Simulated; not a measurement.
**SmAs: from a guess to a relaxed structure**

The task: take a trial cell of SmAs to zero force and stress.

Method: DFT PBE, scalar-relativistic, plane waves, PAW; 4f electrons in the core of a trivalent norm-conserving potential.

1 further run of the same task is left out (it didn't finish).

### Step 1. The starting structure

It takes space group Fm-3m (No. 225, cubic). Conventional cell: a = 5.987 Å, b = 5.987 Å, c = 5.987 Å, α = 90.00°, β = 90.00°, γ = 90.00°. Around Sm (site symmetry m-3m) lie 6 As at 2.99 Å. Around As (site symmetry m-3m) lie 6 Sm at 2.99 Å.

As a file:

```cif
data_structure
_symmetry_space_group_name_H-M 'P 1'
_symmetry_Int_Tables_number 1
_cell_length_a 4.2332
_cell_length_b 4.2332
_cell_length_c 4.2332
_cell_angle_alpha 60.000
_cell_angle_beta 60.000
_cell_angle_gamma 60.000
_cell_volume 53.64
loop_
_atom_site_label
_atom_site_type_symbol
_atom_site_fract_x
_atom_site_fract_y
_atom_site_fract_z
_atom_site_occupancy
Sm1 Sm 0.00000 0.00000 0.00000 1
As1 As 0.50000 0.50000 0.50000 1
```

Recipe of the guess: species swapped into a database cell of ErSb (Fm-3m, No. 225), with Sm on the Er sites and As on the Sb sites. Its size is a rough estimate.

### Step 2. The guess as it stands, on a coarse mesh

Contents of input.yaml:

```yaml
crystal:
  lattice:
    - [0.0, 2.99330623, 2.99330623]
    - [2.99330623, 0.0, 2.99330623]
    - [2.99330623, 2.99330623, 0.0]
  atoms:
    - { symbol: Sm, position: [0.0, 0.0, 0.0] }
    - { symbol: As, position: [0.5, 0.5, 0.5] }
basis:
  ecutwfc: 690
kpoints:
  mp_grid: { grid: [6, 6, 6] }
hamiltonian:
  xc: pbe
  pseudopotentials:
    kind: paw
    paw: { Sm: "pseudopotentials/pbe/nc/lanthanide_3plus/Sm.nc.paw" }
scf:
  occupations: { method: gaussian, width: 0.1 }
  lower_state_search: "off"
output:
  forces: true
  stress: true
  eigenvalues: true
```

The run is started by

```bash
dft run input.yaml --threads 1 --pin off --max-ram 2560MiB --backend cpu --events-out ev --progress --plain --runs-dir out
```

Log, shortened:

```text
[...]
SCF converged after 7 iterations
Free energy (F): -5949.443562 eV
[...]
E sigma→0 (E₀):  -5949.442251 eV
Entropy (-TS):   -0.002621 eV (-1.310 meV/atom)
Fermi energy:    10.129087 eV
[...]
--- Forces (eV/Å), atoms counted from 1 ---
  atom   1  Sm    -0.00000000     0.00000000     0.00000000
  atom   2  As     0.00000000    -0.00000000    -0.00000000
[...]
--- Stress (GPa, compression-positive) ---
       -1.426437      -0.000000       0.000000
       -0.000000      -1.426437       0.000000
       -0.000000      -0.000000      -1.426437
  P = ⅓ Tr σ = -1.4264 GPa (-14.264 kbar)
--- Band table (eV; the first three rows and the last of 16) ---
  k-point 0: bands = ["-30.6158", "-24.0551", "-24.0551", "-24.0424", "-24.0424", "-24.0424", "-9.9269", "-9.9269", "-9.9269", "-0.2885", "10.7696", "10.7696", "10.7696", "11.6210", "11.6210", "11.6210", "12.3983"]
[...]
```

It took 3.5 s on 1 thread of Arm Neoverse V1, shared host; peak memory 0.32 GiB.

From the probe: pressure -1.4 GPa, largest force 0.00 eV/Å, gap on this mesh none (metal). The relaxation goes to the converged mesh at once.

### Step 3. Relaxation on the finer mesh

input.yaml, as its differences from that of step 2:

```diff
@@ -11,3 +11,3 @@
 kpoints:
-  mp_grid: { grid: [6, 6, 6] }
+  mp_grid: { grid: [16, 16, 16] }
 hamiltonian:
@@ -19,3 +19,2 @@
   occupations: { method: gaussian, width: 0.1 }
-  lower_state_search: "off"
 output:
@@ -24 +23,6 @@
   eigenvalues: true
+relax:
+  adjacent_minimum: "off"
+  f_tol: 0.01
+  max_steps: 80
+  cell: { stress_tol: 0.05 }
```

The run is started by

```bash
dft run input.yaml --threads 1 --pin off --max-ram 2560MiB --backend cpu --events-out ev --progress --plain --runs-dir out
```

Log:

```text
Warning: RAYON_NUM_THREADS=1 ignored (pool sized by the plan → 1); use --threads N
Sm: read from a norm-conserving record beside PAW files; such a site has no one-centre terms, and under a hybrid no exact exchange with its core (scaled_semilocal), whatever hamiltonian.pseudopotentials.frozen_core_exchange says
Engine: dft, aarch64-unknown-linux-gnu
Pseudopotentials: kind: paw
Pseudopotential: Sm, nc, valence charge 11, recommended cutoff 680.284656 eV (normal), <dir>
Pseudopotential: As, paw, valence charge 15, recommended cutoff 420 eV (normal), As.paw
Functional definition: PBE
  parameter kappa = 0.804
  parameter beta = 0.06672455060314922
  exchange = pbe_x(kappa = kappa, mu = beta*pi^2/3)
  correlation = pbe_c(beta = beta)
Crystal: 2 atoms, lattice volume = 53.639 Å³
Basis set: ecut = 690 eV, 2229 PW (Γ), exchange–correlation on 80×80×80 points (8 copies of the dense FFT grid, shifted against one another)
Bands: 17, of which v1, the nominal top of the filled ones, is band 13 counted from 1 (12 counted from 0)
Symmetry: 48 space group operations
Space group: Fm-3m (ITA 225), of the structure as read, at distance tolerance 3.8e-5 Å
k-points: 145 of 4096
Non-local potential: Sm, projectors of the file, l = 0: 2, l = 1: 2, l = 2: 2, l = 3: 1
Non-local potential: As, projectors of the file, l = 0: 2, l = 1: 2, l = 2: 3, l = 3: 1
PAW form: soft (Blöchl's): semilocal exchange-correlation on the pseudo side does not see the compensation charge
PAW one-centre angular grid: As, 590 points (default); XC on 64 Gauss nodes
Initial density: superposition of atomic densities (chi_scale 0.1, normalization cell, long waves kept (reshape's long-wave potential 0.00 eV rms))
Initial wavefunctions: pseudopotential atomic-orbital guess
Functional: x = pbe(κ = 0.804, μ = 0.2195149727645171), c = pbe(β = 0.06672455060314922)
SCF iter   1: F=—  HF=-5949.655348 eV  |F-HF|=—  |Δ(HF+E_count)|=         —  Δρ=3.34e-2  dr2=6.96e-1  ethr=3.10e-3  ⟨swp⟩=6.0  Hψ=12425  notcnv=0
preconditioner: auto → Kerker (q_TF=auto, 2.418 Å⁻¹)  [metal: Δε(μ)=0.064 eV  Ē_g=6.840 eV  σ=0.100 eV  W_gap=0.33  n_scr=14 (ndim 8)  ℏωp=14.3 eV  f_vac=0.000  D(μ)=0.34/eV (n_scr^D=0)]
SCF iter   2: F=—  HF=-5949.500728 eV  |F-HF|=—  |Δ(HF+E_count)|=   1.55e-1  Δρ=1.90e-2  dr2=1.89e-1  ethr=2.68e-3  ⟨swp⟩=2.1  Hψ=4530  notcnv=0  defer=1
SCF iter   3: F=—  HF=-5949.454481 eV  |F-HF|=—  |Δ(HF+E_count)|=   4.62e-2  Δρ=5.94e-3  dr2=1.69e-2  ethr=7.25e-4  ⟨swp⟩=3.0  Hψ=4756  notcnv=0  defer=1
SCF iter   4: F=—  HF=-5949.450698 eV  |F-HF|=—  |Δ(HF+E_count)|=   3.78e-3  Δρ=2.17e-3  dr2=4.24e-3  ethr=6.52e-5  ⟨swp⟩=2.0  Hψ=4723  notcnv=0  defer=1
SCF iter   5: F=—  HF=-5949.450964 eV  |F-HF|=—  |Δ(HF+E_count)|=   2.66e-4  Δρ=6.08e-4  dr2=3.13e-4  ethr=1.63e-5  ⟨swp⟩=2.3  Hψ=3065  notcnv=0  defer=1
SCF iter   6: F=—  HF=-5949.451049 eV  |F-HF|=—  |Δ(HF+E_count)|=   8.47e-5  Δρ=1.22e-4  dr2=1.05e-5  ethr=1.21e-6  ⟨swp⟩=2.0  Hψ=3334  notcnv=0  defer=1
SCF iter   7: F=—  HF=-5949.451051 eV  |F-HF|=—  |Δ(HF+E_count)|=   1.56e-6  Δρ=2.70e-5  dr2=6.46e-7  ethr=4.05e-8  ⟨swp⟩=2.4  Hψ=4281  notcnv=0  defer=1
SCF iter   8: F=-5949.451050 eV  HF=-5949.451050 eV  |F-HF|=4.81e-9  |Δ(HF+E_count)|=   4.42e-8  Δρ=4.67e-6  dr2=1.47e-8  ethr=3.85e-10  ⟨swp⟩=6.8  Hψ=12781  notcnv=0
SCF 1 converged in 8 iterations: F = -5949.451050 eV  dr2 = 1.47e-8
relax step   1: F+E_penalty+E_count = -5949.45105049 eV  Δ(F+E_penalty+E_count) = +0.000e0 eV  max|allowed force component| = 3.090e-30 eV/Å  Δτ_max = 0.0000 Å  P = -1.540 GPa  Ω = 53.639 Å³  (8 SCF iters, dr2 threshold 1.00e-7 eV, accepted)
Crystal: 2 atoms, lattice volume = 51.384 Å³
Basis set: ecut = 690 eV, 2085 PW (Γ), exchange–correlation on 80×80×80 points (8 copies of the dense FFT grid, shifted against one another)
Initial density: handed on by an earlier stage of this run
Initial wavefunctions: those handed on with the density
iter 1 solved again at ethr=1.53e-5 eV; its pass at ethr=3.10e-3 eV (dr2=3.98e-3 eV) is discarded
SCF iter   1: F=—  HF=-5949.452567 eV  |F-HF|=—  |Δ(HF+E_count)|=         —  Δρ=1.94e-3  dr2=3.96e-3  ethr=1.53e-5  ⟨swp⟩=2.0  Hψ=16989  notcnv=0
preconditioner: auto → Kerker (q_TF=auto, 2.435 Å⁻¹)  [metal: Δε(μ)=0.071 eV  Ē_g=7.340 eV  σ=0.100 eV  W_gap=0.37  n_scr=14 (ndim 8)  ℏωp=14.7 eV  f_vac=0.000  D(μ)=0.27/eV (n_scr^D=0)]
SCF iter   2: F=—  HF=-5949.451641 eV  |F-HF|=—  |Δ(HF+E_count)|=   9.25e-4  Δρ=1.05e-3  dr2=1.14e-3  ethr=1.52e-5  ⟨swp⟩=1.9  Hψ=2661  notcnv=0
SCF iter   3: F=—  HF=-5949.451294 eV  |F-HF|=—  |Δ(HF+E_count)|=   3.47e-4  Δρ=2.97e-4  dr2=4.92e-5  ethr=4.38e-6  ⟨swp⟩=3.0  Hψ=4357  notcnv=0
SCF iter   4: F=—  HF=-5949.451280 eV  |F-HF|=—  |Δ(HF+E_count)|=   1.40e-5  Δρ=1.62e-4  dr2=2.06e-5  ethr=1.89e-7  ⟨swp⟩=2.0  Hψ=4152  notcnv=0
SCF iter   5: F=—  HF=-5949.451279 eV  |F-HF|=—  |Δ(HF+E_count)|=   7.71e-7  Δρ=5.19e-5  dr2=2.44e-6  ethr=7.94e-8  ⟨swp⟩=2.3  Hψ=2895  notcnv=0
SCF iter   6: F=-5949.451279 eV  HF=-5949.451279 eV  |F-HF|=3.85e-9  |Δ(HF+E_count)|=   4.44e-8  Δρ=8.73e-6  dr2=5.97e-8  ethr=7.69e-10  ⟨swp⟩=4.7  Hψ=12301  notcnv=0
SCF 2 converged in 6 iterations: F = -5949.451279 eV  dr2 = 5.97e-8
relax step   2: F+E_penalty+E_count = -5949.45127933 eV  Δ(F+E_penalty+E_count) = -2.288e-4 eV  max|allowed force component| = 1.282e-30 eV/Å  Δτ_max = 0.0000 Å  P = +1.623 GPa  Ω = 51.384 Å³  energy of the carried Pulay correction = +2.658e-5 eV  (6 SCF iters, dr2 threshold 2.00e-7 eV, accepted)
Crystal: 2 atoms, lattice volume = 52.517 Å³
Basis set: ecut = 690 eV, 2109 PW (Γ), exchange–correlation on 80×80×80 points (8 copies of the dense FFT grid, shifted against one another)
iter 1 solved again at ethr=4.07e-6 eV; its pass at ethr=3.10e-3 eV (dr2=1.06e-3 eV) is discarded
SCF iter   1: F=—  HF=-5949.457073 eV  |F-HF|=—  |Δ(HF+E_count)|=         —  Δρ=1.01e-3  dr2=1.11e-3  ethr=4.07e-6  ⟨swp⟩=2.4  Hψ=16676  notcnv=0
preconditioner: auto → Kerker (q_TF=auto, 2.427 Å⁻¹)  [metal: Δε(μ)=0.053 eV  Ē_g=7.295 eV  σ=0.100 eV  W_gap=0.28  n_scr=14 (ndim 8)  ℏωp=14.5 eV  f_vac=0.000  D(μ)=0.26/eV (n_scr^D=0)]
SCF iter   2: F=—  HF=-5949.456818 eV  |F-HF|=—  |Δ(HF+E_count)|=   2.56e-4  Δρ=5.43e-4  dr2=3.15e-4  ethr=4.07e-6  ⟨swp⟩=2.0  Hψ=2773  notcnv=0
SCF iter   3: F=—  HF=-5949.456723 eV  |F-HF|=—  |Δ(HF+E_count)|=   9.49e-5  Δρ=1.49e-4  dr2=1.26e-5  ethr=1.21e-6  ⟨swp⟩=2.9  Hψ=4144  notcnv=0
SCF iter   4: F=—  HF=-5949.456722 eV  |F-HF|=—  |Δ(HF+E_count)|=   1.18e-6  Δρ=7.72e-5  dr2=4.93e-6  ethr=4.85e-8  ⟨swp⟩=2.1  Hψ=4155  notcnv=0
SCF iter   5: F=—  HF=-5949.456722 eV  |F-HF|=—  |Δ(HF+E_count)|=   1.24e-7  Δρ=2.87e-5  dr2=7.38e-7  ethr=1.90e-8  ⟨swp⟩=2.5  Hψ=3072  notcnv=0
SCF iter   6: F=-5949.456722 eV  HF=-5949.456722 eV  |F-HF|=4.72e-10  |Δ(HF+E_count)|=   7.81e-9  Δρ=5.29e-6  dr2=2.41e-8  ethr=7.69e-10  ⟨swp⟩=6.3  Hψ=11303  notcnv=0
SCF 3 converged in 6 iterations: F = -5949.456722 eV  dr2 = 2.41e-8
relax step   3: F+E_penalty+E_count = -5949.45672175 eV  Δ(F+E_penalty+E_count) = -5.442e-3 eV  max|allowed force component| = 7.494e-30 eV/Å  Δτ_max = 0.0000 Å  P = -0.050 GPa  Ω = 52.517 Å³  energy of the carried Pulay correction = +1.308e-5 eV  (6 SCF iters, dr2 threshold 2.00e-7 eV, accepted)
Crystal: 2 atoms, lattice volume = 52.483 Å³
iter 1 solved again at ethr=3.68e-9 eV; its pass at ethr=3.10e-3 eV (dr2=9.56e-7 eV) is discarded
SCF iter   1: F=—  HF=-5949.456728 eV  |F-HF|=—  |Δ(HF+E_count)|=         —  Δρ=2.99e-5  dr2=9.96e-7  ethr=3.68e-9  ⟨swp⟩=3.0  Hψ=16196  notcnv=0
preconditioner: auto → Kerker (q_TF=auto, 2.427 Å⁻¹)  [metal: Δε(μ)=0.051 eV  Ē_g=7.280 eV  σ=0.100 eV  W_gap=0.27  n_scr=14 (ndim 8)  ℏωp=14.5 eV  f_vac=0.000  D(μ)=0.26/eV (n_scr^D=0)]
SCF iter   2: F=—  HF=-5949.456728 eV  |F-HF|=—  |Δ(HF+E_count)|=   3.22e-7  Δρ=1.51e-5  dr2=2.50e-7  ethr=3.68e-9  ⟨swp⟩=2.0  Hψ=2838  notcnv=0
SCF iter   3: F=—  HF=-5949.456728 eV  |F-HF|=—  |Δ(HF+E_count)|=   8.00e-8  Δρ=3.97e-6  dr2=8.23e-9  ethr=9.60e-10  ⟨swp⟩=2.8  Hψ=3996  notcnv=0
SCF iter   4: F=-5949.456728 eV  HF=-5949.456728 eV  |F-HF|=3.38e-10  |Δ(HF+E_count)|=   2.73e-9  Δρ=2.00e-6  dr2=2.12e-9  ethr=2.42e-11  ⟨swp⟩=5.0  Hψ=8324  notcnv=0
SCF 4 converged in 4 iterations: F = -5949.456728 eV  dr2 = 2.12e-9
relax step   4: F+E_penalty+E_count = -5949.45672777 eV  Δ(F+E_penalty+E_count) = -6.018e-6 eV  max|allowed force component| = 6.442e-30 eV/Å  Δτ_max = 0.0000 Å  P = -0.002 GPa  Ω = 52.483 Å³  energy of the carried Pulay correction = +1.349e-5 eV  (4 SCF iters, dr2 threshold 6.30e-9 eV, accepted)
Initial wavefunctions: pseudopotential atomic-orbital guess (no wavefunctions were taken with the density)
iter 1 solved again at ethr=1.63e-8 eV; its pass at ethr=3.10e-3 eV (dr2=4.24e-6 eV) is discarded
SCF iter   1: F=—  HF=-5949.456719 eV  |F-HF|=—  |Δ(HF+E_count)|=         —  Δρ=5.13e-6  dr2=2.74e-9  ethr=1.63e-8  ⟨swp⟩=5.2  Hψ=21768  notcnv=0
SCF iter   2: F=—  HF=-5949.456718 eV  |F-HF|=—  |Δ(HF+E_count)|=   6.39e-8  Δρ=2.76e-6  dr2=1.19e-9  ethr=1.05e-11  ⟨swp⟩=3.3  Hψ=5101  notcnv=0
SCF iter   3: F=—  HF=-5949.456719 eV  |F-HF|=—  |Δ(HF+E_count)|=   1.97e-9  Δρ=4.03e-7  dr2=8.77e-11  ethr=4.57e-12  ⟨swp⟩=2.0  Hψ=3456  notcnv=0
SCF iter   4: F=-5949.456719 eV  HF=-5949.456719 eV  |F-HF|=9.09e-12  |Δ(HF+E_count)|=  5.46e-12  Δρ=2.31e-7  dr2=1.34e-11  ethr=1.00e-12  ⟨swp⟩=7.9  Hψ=13617  notcnv=0
SCF 5 converged in 4 iterations: F = -5949.456719 eV  dr2 = 1.34e-11
relax step   5: F+E_penalty+E_count = -5949.45671850 eV  Δ(F+E_penalty+E_count) = +9.270e-6 eV  max|allowed force component| = 1.709e-30 eV/Å  Δτ_max = 0.0000 Å  P = -0.003 GPa  Ω = 52.483 Å³  stress off target by 2.66e-3 GPa  SCF on the basis re-selected at this cell (its energy is not comparable with the rows above)  (4 SCF iters)
basis re-selected at this cell: Δ(F+E_penalty+E_count) = +9.270e-6 eV, ΔP = -0.001 GPa vs the last step (what re-selecting the basis moved, of the pressure what is left beyond the Pulay correction that the steps carried, after the strain that the cell walked since its last selection, with what the two solves' SCF thresholds leave and, on support functions, any second-order correction that the steps lacked; it is no measure of the basis error at this ecutwfc). This SCF's stress stands 2.66e-3 GPa from its target on what of the cell is left free (relax.cell.stress_tol is 5.00e-2 GPa) and its largest allowed force component is 1.71e-30 eV/Å (relax.f_tol is 1.00e-2 eV/Å): within both
SCF converged after 4 iterations
Free energy (F): -5949.456719 eV
Harris-Foulkes:  -5949.456719 eV  (|F-HF|=9.09e-12)
Internal energy: -5949.455416 eV  (E = F + TS)
E sigma→0 (E₀):  -5949.456067 eV
Entropy (-TS):   -0.001302 eV (-0.651 meV/atom)
Fermi energy:    10.573545 eV
--- Per-component energies (eV) ---
  E_band       = -302.932706
  E_kinetic    = 362.663716
  E_local      = -2267.361379  (includes V_loc(G=0)·N_el)
  E_nonlocal   = -637.643193
  E_hartree    = 1137.615461
  E_xc         = -351.916038
  E_vxc        = -267.500626  (∫ρ·V_xc dr)
  E_paw        = -1835.413593  (= ΣΔE_a)
  E_vpaw       = 231.677916  (= ΣTr[D̂ρ^β])
  E_aug_tail   = -0.000003  (compensation charges beyond the density's cutoff)
  E_ewald      = -2357.400387
  E_smearing   = -0.001302  (= −TS)
  E_closure    = -0.000000  (closes the sum)
  Σ components = -5949.456719   (vs F -5949.456719, Δ=0.00e0)
--- Forces (eV/Å), atoms counted from 1 ---
  atom   1  Sm     0.00000000     0.00000000    -0.00000000
  atom   2  As     0.00000000    -0.00000000     0.00000000
  max |Σ_I F_I| component: 9.20e-31 eV/Å
--- Stress (GPa, compression-positive) ---
       -0.002664      -0.000000      -0.000000
       -0.000000      -0.002664      -0.000000
       -0.000000      -0.000000      -0.002664
  P = ⅓ Tr σ = -0.0027 GPa (-0.027 kbar)
--- Band table (eV; the first three rows and the last of 145) ---
  k-point 0: bands = ["-30.2412", "-23.7941", "-23.7941", "-23.7806", "-23.7806", "-23.7806", "-9.5598", "-9.5598", "-9.5598", "-0.0841", "11.0702", "11.0702", "11.0702", "11.9031", "11.9031", "11.9031", "12.7112"]
  k-point 1: bands = ["-30.2406", "-23.7941", "-23.7941", "-23.7806", "-23.7806", "-23.7806", "-9.5723", "-9.5606", "-9.5606", "-0.0392", "10.6131", "10.7770", "10.7770", "12.0055", "12.0055", "12.0956", "13.0389"]
  k-point 2: bands = ["-30.2390", "-23.7942", "-23.7942", "-23.7806", "-23.7805", "-23.7805", "-9.6077", "-9.5627", "-9.5627", "0.0908", "9.8141", "10.2582", "10.2582", "12.2068", "12.2068", "12.2847", "13.7630"]
  k-point 144: bands = ["-30.2221", "-23.7942", "-23.7924", "-23.7802", "-23.7802", "-23.7796", "-9.7268", "-9.7268", "-9.6675", "0.9148", "8.3656", "8.6094", "8.6094", "13.3196", "13.3196", "14.6350", "15.2316"]
--- Relaxed structure (4 steps of the walk, 4 accepted, 1 SCFs on fresh bases) ---
  F+E_penalty+E_count = -5949.45671850 eV   max|allowed force component| = 1.709e-30 eV/Å   (the final SCF, on the basis selected at the relaxed cell)
  cell:  # Å, volume = 52.4827 Å³
    - [-1.6942112009377835e-33, 2.9716353798340727, 2.9716353798340727]
    - [2.9716353798340727, -9.68120686250162e-34, 2.9716353798340727]
    - [2.9716353798340727, 2.9716353798340727, 1.4617348519369224e-33]
  atoms:
    - { symbol: Sm, position: [4.859103050815347e-36, -5.529324161270316e-36, -5.529324161274153e-36] }
    - { symbol: As, position: [0.5, 0.5, 0.5] }
```

Run time: 96 s. Hardware: 1 thread of Arm Neoverse V1, shared host; peak memory 0.52 GiB.

Step by step:

```csv
step,E - E(step 1) (eV/cell),largest force component (eV/Å),pressure (GPa),volume (Å³)
1,0.0000,0.0000,-1.54,53.64
2,-0.0002,0.0000,1.62,51.38
3,-0.0057,0.0000,-0.05,52.52
4,-0.0057,0.0000,0.00,52.48
5,-0.0057,0.0000,0.00,52.48
```

Step 1 is the start. Step 5 repeats the geometry before it on a plane-wave basis chosen anew for that cell, so its energy need not be comparable with the rows above.

Lengths and angles in the start's conventional setting:

|  | before | after | change |
| --- | --- | --- | --- |
| a (Å) | 5.987 | 5.943 | -0.7 % |
| b (Å) | 5.987 | 5.943 | -0.7 % |
| c (Å) | 5.987 | 5.943 | -0.7 % |
| volume (Å³/atom) | 26.82 | 26.24 | -2.2 % |
| shortest distance (Å) | 2.993 | 2.972 | -0.7 % |
| space group (0.01 Å) | Fm-3m | Fm-3m | same |

Forces and stress were held to the start's 48 operations: a distortion of lower symmetry was not tested.

### Step 4. Results

| quantity | value |
| --- | --- |
| symmetry at the end (tolerance 0.05 Å) | space group Fm-3m (No. 225) |
| conventional cell | a = 5.943 Å, b = 5.943 Å, c = 5.943 Å, α = 90.00°, β = 90.00°, γ = 90.00° |
| volume | 26.24 Å³/atom |
| energy over the elements | -1.55 eV/atom |
| gap on the mesh | none (metal) |

What this shows: The space group Fm-3m (No. 225) is kept, and the volume per atom shrinks by 2.2 % from the first guess. It lies below the elements, which doesn't yet make it stable: competing phases were not computed in this session. No finished test with a distortion of lower symmetry is shown, so the end may be a saddle point. Spin-orbit coupling is left out for Sm. The lanthanide's 4f electrons sit in the core of its potential, so it is trivalent by construction and shows no f bands or moments.

